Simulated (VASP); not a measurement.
# H₂: self-consistent run

H₂, molecule in box, 2 atoms in the cell. PBE; PAW potentials H (PBE set).

The cell is changed on purpose: last atom moved by 0.08 Å along z.

What the run is for: forces.

## Input

INCAR:
```
SYSTEM = H
  GGA = PE
  ISMEAR = 0
  SIGMA = 0.03
  LWAVE = .FALSE.
  LCHARG = .FALSE.
  ISIF = 0
  PREC = Accurate
  LASPH = .TRUE.
  LREAL = .FALSE.
  ALGO = Normal
  EDIFF = 1E-8
  NELM = 120
  GGA_COMPAT = .FALSE.
  ENCUT = 560
  EFERMI = MIDGAP
  NELMDL = -8
  NBANDS = 21
  ADDGRID = .FALSE.
```

KPOINTS:
```
k-points
0
Gamma
  1 1 1
```

POSCAR:
```
H
1.0
   10.0000000000      0.0000000000      0.0000000000
    0.0000000000     10.0000000000      0.0000000000
    0.0000000000      0.0000000000     10.0000000000
H
2
Direct
    0.5332300000      0.4921800000      0.5199500000
    0.4693700000      0.5120200000      0.4948500000
```

Commands:
```
cat potpaw_PBE.64/H/POTCAR > POTCAR
mpirun -np 1 vasp_gam > vasp.out
```

## Result

- Gap on the mesh (eV): 10.324
- Fermi level (eV): -5.320

Levels at the zone centre (eV from the valence top there):

| 1 | 2 |
|---|---|
| 0.000 | 10.324 |

The largest force is 1.380 eV/A.

VASP 6.6.1 took 117 s on 1 core (Intel Xeon Platinum 8259CL @ 2.50GHz (Skylake/Cascade Lake)), a shared host.
